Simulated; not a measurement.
# YCu (Fm-3m): further runs, part 2 of 2

Earlier steps stand in the parts before.

**3. Relaxation of cell and atoms, PBEsol, target pressure 20 GPa, at which the enthalpy is minimised**

input.yaml

```yaml
crystal:
  lattice:
    - [0.0, 2.878, 2.878]
    - [2.878, 0.0, 2.878]
    - [2.878, 2.878, 0.0]
  atoms:
    - { symbol: "Y", position: [0.5, 0.5, 0.5] }
    - { symbol: Cu, position: [0.0, 0.0, 0.0] }
hamiltonian:
  xc: pbesol
  pseudopotentials: { kind: paw }
kpoints:
  mp_grid: { grid: [8, 8, 8] }
scf:
  occupations: { method: fermi_dirac, width: 0.05 }
output:
  forces: true
  stress: true
  eigenvalues: true
relax:
  f_tol: 0.01
  max_steps: 40
  cell: { stress_tol: 0.05, p_target: 20.0 }
```

Potentials or basis: built-in PAW.

Command:

```
> dft run input.yaml --threads 2 --pin off --max-ram 5632MiB --backend cpu --events-out ev --progress --plain --runs-dir out
```

Output:

```text
Warning: RAYON_NUM_THREADS=2 ignored (pool sized by the plan → 2); use --threads N
Engine: dft, x86_64-unknown-linux-gnu
Pseudopotentials: kind: paw
Pseudopotential: Y, paw, valence charge 11, recommended cutoff 420 eV (normal), Y.paw
Pseudopotential: Cu, paw, valence charge 19, recommended cutoff 420 eV (normal), Cu.paw
Functional definition: PBEsol
  exchange = pbesol_x
  correlation = pbesol_c
Crystal: 2 atoms, lattice volume = 47.676 Å³
Basis set: ecut = 420 eV, 941 PW (Γ), exchange–correlation on 60×60×60 points (8 copies of the dense FFT grid, shifted against one another)
Bands: 19, of which v1, the nominal top of the filled ones, is band 15 counted from 1 (14 counted from 0)
Symmetry: 48 space group operations
Space group: Fm-3m (ITA 225), of the structure as read, at distance tolerance 3.6e-5 Å
k-points: 29 of 512
Non-local potential: Y, projectors of the file, l = 0: 3, l = 1: 2, l = 2: 2, l = 3: 1
Non-local potential: Cu, projectors of the file, l = 0: 3, l = 1: 2, l = 2: 3, l = 3: 1
PAW form: soft (Blöchl's): semilocal exchange-correlation on the pseudo side does not see the compensation charge
PAW frozen core: Y, regenerated for the run's functional, and the local potential with it (the file was generated under x = pbe(κ = 0.804, μ = 0.2195149727645171), c = pbe(β = 0.06672455060314922))
PAW frozen core: Cu, regenerated for the run's functional, and the local potential with it (the file was generated under x = pbe(κ = 0.804, μ = 0.2195149727645171), c = pbe(β = 0.06672455060314922))
PAW one-centre angular grid: Y, 590 points (default); XC on 64 Gauss nodes
PAW one-centre angular grid: Cu, 590 points (default); XC on 64 Gauss nodes
Initial density: superposition of atomic densities (neutral atoms: chi_scale 0, normalization atom), corrected by the library's trained network
Initial wavefunctions: pseudopotential atomic-orbital guess
Functional: x = pbesol(κ = 0.804, μ = 0.12345679012345678), c = pbesol(β = 0.046)
SCF iter   1: F=—  HF=-10383.789474 eV  |F-HF|=—  |Δ(HF+E_count)|=         —  Δρ=1.13e-2  dr2=3.43e-2  ethr=1.77e-3  ⟨swp⟩=5.8  Hψ=2345  notcnv=0
preconditioner: auto → Kerker (q_TF=auto, 2.526 Å⁻¹)  [metal: Δε(μ)=0.038 eV  Ē_g=10.978 eV  σ=0.050 eV  W_gap=0.19  n_scr=14 (ndim 8)  ℏωp=24.1 eV  f_vac=0.000  D(μ)=2.56/eV (n_scr^D=26)]
SCF iter   2: F=—  HF=-10383.784373 eV  |F-HF|=—  |Δ(HF+E_count)|=   5.10e-3  Δρ=1.28e-3  dr2=1.07e-3  ethr=1.14e-4  ⟨swp⟩=2.0  Hψ=1073  notcnv=0  defer=3
[... 74 lines left out ...]
SCF converged after 7 iterations
Free energy (F): -10383.367589 eV
Harris-Foulkes:  -10383.367589 eV  (|F-HF|=1.82e-12)
Internal energy: -10383.349369 eV  (E = F + TS)
E sigma→0 (E₀):  -10383.358479 eV
Entropy (-TS):   -0.018221 eV (-9.110 meV/atom)
Fermi energy:    13.954050 eV
--- Per-component energies (eV) ---
  E_band       = -500.888368
  E_kinetic    = 613.374051
  E_local      = -5570.177946  (includes V_loc(G=0)·N_el)
  E_nonlocal   = 438.551083
  E_hartree    = 2416.358735
  E_xc         = -263.837275
  E_vxc        = -317.674265  (∫ρ·V_xc dr)
  E_paw        = -4396.305114  (= ΣΔE_a)
  E_vpaw       = -497.678950  (= ΣTr[D̂ρ^β])
  E_aug_tail   = 0.000271  (compensation charges beyond the density's cutoff)
  E_ewald      = -3621.668150
  E_core_change = 0.354975  (= ΣΔE_core)
  E_smearing   = -0.018221  (= −TS)
  E_closure    = 0.000000  (closes the sum)
  Σ components = -10383.367589   (vs F -10383.367589, Δ=0.00e0)
--- Forces (eV/Å), atoms counted from 1 ---
  atom   1  Y     -0.00000000    -0.00000000    -0.00000000
  atom   2  Cu     0.00000000    -0.00000000    -0.00000000
  max |Σ_I F_I| component: 8.68e-30 eV/Å
--- Stress (GPa, compression-positive) ---
       19.979819       0.000000       0.000000
        0.000000      19.979819       0.000000
        0.000000       0.000000      19.979819
  P = ⅓ Tr σ = 19.9798 GPa (199.798 kbar)
--- Band table (eV; the first three rows and the last of 29) ---
  k-point 0: bands = ["-99.4580", "-56.9755", "-56.9755", "-56.9755", "-28.1027", "-8.0404", "-8.0404", "-8.0404", "7.1194", "9.4945", "9.4945", "9.6449", "9.6449", "9.6449", "16.3743", "16.3743", "16.3743", "18.2085", "18.2085"]
  k-point 1: bands = ["-99.4580", "-56.9756", "-56.9755", "-56.9755", "-28.0960", "-8.1146", "-8.0522", "-8.0522", "7.4705", "9.5753", "9.5753", "9.6540", "9.7111", "9.7111", "15.7430", "16.3052", "16.3052", "17.5427", "17.5427"]
  k-point 2: bands = ["-99.4580", "-56.9759", "-56.9756", "-56.9756", "-28.0796", "-8.2885", "-8.0807", "-8.0807", "8.4311", "9.6993", "9.7884", "9.7884", "9.8759", "9.8759", "14.4391", "15.4775", "15.4775", "17.5015", "17.5015"]
  k-point 28: bands = ["-99.4580", "-56.9759", "-56.9759", "-56.9758", "-28.0439", "-8.3343", "-8.3343", "-8.2315", "9.7339", "9.7339", "9.8113", "9.9005", "10.2744", "10.9589", "13.8669", "13.8669", "14.4522", "19.2452", "19.3200"]
--- Relaxed structure (5 steps of the walk, 5 accepted, 1 SCFs on fresh bases) ---
  F+E_penalty+E_count = -10383.36758941 eV   max|allowed force component| = 3.550e-30 eV/Å   (the final SCF, on the basis selected at the relaxed cell)
  cell:  # Å, volume = 37.1940 Å³
    - [4.4108964797059805e-34, 2.6493996919012637, 2.6493996919012637]
    - [2.6493996919012637, -3.1830152167994636e-33, 2.6493996919012637]
    - [2.6493996919012637, 2.6493996919012637, -7.101459707117496e-34]
  atoms:
    - { symbol: Y, position: [0.5, 0.5, 0.5] }
    - { symbol: Cu, position: [-6.970733236266163e-36, 9.06195320715076e-36, 7.667806559871238e-36] }
```

Wall time 4.1 s (2 threads of Intel Xeon Platinum 8488C (Sapphire Rapids), shared host); peak memory 0.39 GiB.

What came out:

* Free energy: -10383.3676 eV
* Relaxed volume: 18.60 Å³/atom
* Relaxed cell: a = 3.747 Å, b = 3.747 Å, c = 3.747 Å, α = 60.00°, β = 60.00°, γ = 60.00°
* Space group after relaxing (to 0.05 Å): Fm-3m (No. 225)
* Energy change on relaxing (the enthalpy is what falls): +208.0 meV/atom
* Ionic steps: 6
* Pressure after relaxing: 20.0 GPa
* Band gap on the k mesh: none (metal or under the smearing width)

The path:
```
step  energy change (eV)  largest force (eV/Å)  volume (Å³)
   1              0.0000                0.0000        47.68
   2              0.0847                0.0000        41.04
   3              0.5942                0.0000        35.91
   4              0.3967                0.0000        37.34
   5              0.4144                0.0000        37.19
   6              0.4161                0.0000        37.19
```

Final structure:
```cif
data_structure
_symmetry_space_group_name_H-M 'P 1'
_symmetry_Int_Tables_number 1
_cell_length_a 3.7468
_cell_length_b 3.7468
_cell_length_c 3.7468
_cell_angle_alpha 60.000
_cell_angle_beta 60.000
_cell_angle_gamma 60.000
_cell_volume 37.19
loop_
_atom_site_label
_atom_site_type_symbol
_atom_site_fract_x
_atom_site_fract_y
_atom_site_fract_z
_atom_site_occupancy
Y1 Y 0.50000 0.50000 0.50000 1
Cu1 Cu 0.00000 0.00000 0.00000 1
```

Caveat: the volume moved by over 15 %; the plane-wave basis is chosen anew once the cell has moved, so the energies of steps on either side of that aren't comparable; the PAW data sets come from PBE, with cores solved anew for the run's functional, which leaves a small shift of forces and pressure.

**4. Relaxation of cell and atoms, PBEsol, target pressure 30 GPa, at which the enthalpy is minimised**

Changes to input.yaml since step 3:

```diff
@@ -22,2 +22,2 @@
   max_steps: 40
-  cell: { stress_tol: 0.05, p_target: 20.0 }
+  cell: { stress_tol: 0.05, p_target: 30.0 }
```

Command:

```
> dft run input.yaml --threads 2 --pin off --max-ram 5632MiB --backend cpu --events-out ev --progress --plain --runs-dir out
```

It took 4.1 s on 2 threads of Intel Xeon Platinum 8488C (Sapphire Rapids), shared host; peak memory 0.41 GiB.

Results (log left out):

```yaml
Free_energy: -10383.0039 eV
Relaxed_volume: 17.42 Å³/atom
Relaxed_cell: a = 3.666 Å, b = 3.666 Å, c = 3.666 Å, α = 60.00°, β = 60.00°, γ = 60.00°
Space_group_after_relaxing_to_0.05_Å: Fm-3m (No. 225)
Energy_change_on_relaxing_the_enthalpy_is_what_falls: +389.9 meV/atom
Ionic_steps: 6
Pressure_after_relaxing: 30.0 GPa
Band_gap_on_the_k_mesh: none (metal or under the smearing width)
```

Step by step:
```tsv
step	energy change (eV)	largest force (eV/Å)	volume (Å³)
1	0.0000	0.0000	47.68
2	0.0847	0.0000	41.04
3	0.7400	0.0000	35.05
4	0.7847	0.0000	34.80
5	0.7778	0.0000	34.84
6	0.7798	0.0000	34.84
```

Final structure:
```yaml
crystal:
  lattice:
    - [0.00000, 2.59231, 2.59231]
    - [2.59231, 0.00000, 2.59231]
    - [2.59231, 2.59231, 0.00000]
  atoms:
    - { symbol: Y, position: [0.50000, 0.50000, 0.50000] }
    - { symbol: Cu, position: [0.00000, 0.00000, 0.00000] }
```

Levels at points of the mesh, in eV from the Fermi level:
```csv
k point,band 11,band 12,band 13,band 14,band 15,band 16,band 17,band 18,band 19
"(0.00, 0.00, 0.00)",-4.77,-4.62,-4.62,-4.62,2.50,2.50,2.50,4.50,4.50
"(0.00, 0.00, -0.50)",-4.12,-3.96,-3.96,-3.37,-1.73,0.11,0.11,4.74,4.74
"(0.00, -0.50, -0.50)",-4.50,-4.04,-3.92,-3.92,0.03,0.65,4.51,4.51,5.60
```

Caveat: the volume moved by over 15 %; the plane-wave basis is chosen anew once the cell has moved, so the energies of steps on either side of that aren't comparable; the PAW data sets come from PBE, with cores solved anew for the run's functional, which leaves a small shift of forces and pressure.

**5. The runs side by side**

```csv
cell,target pressure (GPa),gap on the mesh (eV),pressure (GPa)
relaxed to 10 GPa,10,none,10.0
relaxed to 20 GPa,20,none,20.0
relaxed to 30 GPa,30,none,30.0
```

Alike in all rows: task relaxation of cell and atoms; level PBEsol; potentials or basis built-in PAW; no spin polarisation; k mesh 8 × 8 × 8; cutoff (eV) 420; smearing fermi-dirac 0.05 eV.

Caveats: the volume moved by over 15 %; the plane-wave basis is chosen anew once the cell has moved, so the energies of steps on either side of that aren't comparable; the PAW data sets come from PBE, with cores solved anew for the run's functional, which leaves a small shift of forces and pressure.

Absolute energies hang on the potentials; compare differences alone.
